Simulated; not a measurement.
# Guessed and relaxed cells of TiB

Recipe of this trial structure of TiB: random cell by space group and Wyckoff sites (P4mm, No. 99). The dimensions are guesses.

start.xyz

```xyz
6
Lattice="3.8378 0.0000 0.0000 0.0000 3.8378 0.0000 0.0000 0.0000 4.6096" Properties=species:S:1:pos:R:3 pbc="T T T"
Ti    1.9189    0.0000    4.4603
Ti    0.0000    1.9189    4.4603
Ti    1.9189    1.9189    2.8056
B     1.9189    0.0000    1.7581
B     0.0000    1.9189    1.7581
B     0.0000    0.0000    2.2240
```

Level of theory: DFT PBE, scalar-relativistic, plane waves, PAW. Cutoff 420 eV, Gaussian smearing, Γ-centred meshes. Cell and atoms relax first on a coarse mesh and then on a finer one. In between, the cell is made exact in the group found at 0.06 Å. In metals the finer mesh still leaves noise of several meV/atom or more. The steps can't lower the symmetry of their start. No spin polarisation in the relaxation; trial moments died out in a coarse test.

end.xyz

```xyz
6
Lattice="4.0829 0.0000 0.0000 0.0000 4.0829 0.0000 0.0000 0.0000 4.5392" Properties=species:S:1:pos:R:3 pbc="T T T"
Ti    2.0415    0.0000    4.2110
Ti    0.0000    2.0415    4.2110
Ti    2.0415    2.0415    2.2368
B     2.0415    0.0000    1.8693
B     0.0000    2.0415    1.8693
B     0.0000    0.0000    2.8022
```

The symmetry stays P4mm (No. 99). The volume per atom grows by 11.5 %, from 11.3 to 12.6 Å³. The shortest distance goes from 1.91 Å (Ti–B) to 2.07 Å (Ti–B). The energy falls by about 0.43 eV/atom (the start's value is from the coarse mesh). The end is written in a standard setting, so origin, axes and order of atoms can differ from the start's.

* Volume per atom: 12.61 Å³
* Density: 3.86 g/cm³
* Formation energy: +0.47 eV/atom
* Gap on the 10×10×8 mesh of the 6-atom cell: 0 eV (a metal)

The zero of energy is the elements' standard structures at the same level; no fitted shifts are applied. The separate elements lie lower, so it is unstable against them.

The last run used Gaussian smearing of 0.10 eV. A structure relaxed within its symmetry needn't be a true minimum. In all, the 3 runs took 3.3 min on 1 thread of Intel(R) Xeon(R) Platinum 8259CL CPU @ 2.50GHz (Skylake/Cascade Lake), with other jobs on the host.
